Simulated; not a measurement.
The calculation used an electronic-structure code, DFT PBE, scalar-relativistic, plane waves, PAW, and for the lanthanide a 4f-in-core norm-conserving potential. Settings: cutoff 660 eV, Γ-centred meshes spaced at most about 0.3 Å⁻¹, and about 0.25 Å⁻¹ or finer for metals (2π included), Gaussian smearing. No spin polarisation in the final relaxations.

All energies are static (0 K, no zero-point motion). All come from trial cells, and lower structures may exist.

Question: Which of these relaxed structures of Nd3H is the lowest in energy?
1.

```cif
data_structure
_symmetry_space_group_name_H-M 'Im-3m'
_symmetry_Int_Tables_number 229
_cell_length_a 6.0517
_cell_length_b 6.0517
_cell_length_c 6.0517
_cell_angle_alpha 90.000
_cell_angle_beta 90.000
_cell_angle_gamma 90.000
_cell_volume 221.64
loop_
_atom_site_label
_atom_site_type_symbol
_atom_site_symmetry_multiplicity
_atom_site_Wyckoff_symbol
_atom_site_fract_x
_atom_site_fract_y
_atom_site_fract_z
_atom_site_occupancy
Nd1 Nd 6 b 0.50000 0.00000 0.00000 1
H1 H 2 a 0.00000 0.00000 0.00000 1
```

2.

```cif
data_structure
_symmetry_space_group_name_H-M 'P4/mmm'
_symmetry_Int_Tables_number 123
_cell_length_a 5.6992
_cell_length_b 5.6992
_cell_length_c 3.5153
_cell_angle_alpha 90.000
_cell_angle_beta 90.000
_cell_angle_gamma 90.000
_cell_volume 114.18
loop_
_atom_site_label
_atom_site_type_symbol
_atom_site_symmetry_multiplicity
_atom_site_Wyckoff_symbol
_atom_site_fract_x
_atom_site_fract_y
_atom_site_fract_z
_atom_site_occupancy
Nd1 Nd 2 f 0.00000 0.50000 0.00000 1
Nd2 Nd 1 b 0.00000 0.00000 0.50000 1
H1 H 1 d 0.50000 0.50000 0.50000 1
```

3.

```cif
data_structure
_symmetry_space_group_name_H-M 'P6/mmm'
_symmetry_Int_Tables_number 191
_cell_length_a 5.6865
_cell_length_b 5.6865
_cell_length_c 4.1115
_cell_angle_alpha 90.000
_cell_angle_beta 90.000
_cell_angle_gamma 120.000
_cell_volume 115.14
loop_
_atom_site_label
_atom_site_type_symbol
_atom_site_symmetry_multiplicity
_atom_site_Wyckoff_symbol
_atom_site_fract_x
_atom_site_fract_y
_atom_site_fract_z
_atom_site_occupancy
Nd1 Nd 1 b 0.00000 0.00000 0.50000 1
Nd2 Nd 2 c 0.33333 0.66667 0.00000 1
H1 H 1 a 0.00000 0.00000 0.00000 1
```

4.

```cif
data_structure
_symmetry_space_group_name_H-M 'P-6m2'
_symmetry_Int_Tables_number 187
_cell_length_a 3.6288
_cell_length_b 3.6288
_cell_length_c 9.2580
_cell_angle_alpha 90.000
_cell_angle_beta 90.000
_cell_angle_gamma 120.000
_cell_volume 105.58
loop_
_atom_site_label
_atom_site_type_symbol
_atom_site_symmetry_multiplicity
_atom_site_Wyckoff_symbol
_atom_site_fract_x
_atom_site_fract_y
_atom_site_fract_z
_atom_site_occupancy
Nd1 Nd 1 f 0.66667 0.33333 0.50000 1
Nd2 Nd 2 h 0.33333 0.66667 0.17707 1
H1 H 1 e 0.66667 0.33333 0.00000 1
```

Answer: 4. It has space group P-6m2 (No. 187); the next, 3, with space group P6/mmm (No. 191), lies 239 meV/atom higher. Counting Nd atoms around H (those within 1.25 times the shortest such distance or 1.15 times the sum of covalent radii, 1.27 where that leaves under three), the lowest has H 6 and the next has H 2.

With hydrogen, zero-point motion can shift such differences by 10 meV/atom or more. Cells relaxed within their symmetry can be saddle points. Some candidate types were left out of the draw beforehand, so a known form may be missing.

The lanthanide is trivalent by construction, without f bands, f moments or other valences.

Timing: 4 of the runs behind this (PBE cell relaxation; inputs of 4 atoms) needed 77 s to 3.2 min of wall time each, on one thread of Intel Xeon at 2.7 GHz. Launch command: `dft run input.yaml --threads 1 --pin off --max-ram 2560MiB --backend cpu --events-out ev --progress --plain --runs-dir out`. The hosts were shared, so the times are rough. The program was a development build.
